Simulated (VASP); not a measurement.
# CClF₃: dipole of a molecule

CClF₃, molecule in box, 5 atoms in the cell. PBE0; PAW potentials F, C, Cl (PBE set).

Vacuum between images (Å): 15; Starting geometry: molecule relaxed first with PBE.

## Input

INCAR:
```
SYSTEM = CClF3
  PREC = Accurate
  ENCUT = 725
  EDIFF = 1E-7
  ISMEAR = 0
  SIGMA = 0.01
  LREAL = .False.
  LASPH = .True.
  ALGO = All
  NELM = 120
  LWAVE = .False.
  LCHARG = .False.
  GGA = PE
  LHFCALC = .True.
  AEXX = 0.25
  ISYM = 0
  PRECFOCK = Fast
  ISEARCH = 1
  HFRCUT = -1
  IDIPOL = 4
  DIPOL = 0.5 0.5 0.5
  LDIPOL = .True.
  LVHAR = .True.
```

KPOINTS:
```
Automatic mesh
0
Gamma
  1 1 1
  0 0 0
```

POSCAR:
```
CClF3
1.0
   17.4900000000      0.0000000000      0.0000000000
    0.0000000000     17.4900000000      0.0000000000
    0.0000000000      0.0000000000     17.4900000000
F C Cl
3 1 1
Direct
    0.5252418483      0.4882112998      0.5604709071
    0.4398703903      0.4594067131      0.4733540603
    0.5601296097      0.4288121651      0.4557704427
    0.5127248459      0.4827348860      0.4843969311
    0.5286635606      0.5711878349      0.4395290929
```

Commands:
```
cat potpaw_PBE.64/F/POTCAR potpaw_PBE.64/C/POTCAR potpaw_PBE.64/Cl/POTCAR > POTCAR
mpirun -np 4 vasp_gam > vasp.out
```

## Result

- Dipole moment (D): 0.70
- HOMO under the vacuum level (eV): 10.25
- HOMO-LUMO gap (eV): 9.74

VASP 6.6.1 took 640 s on 4 cores (AMD EPYC 7R43 (Zen 3)), a shared host.
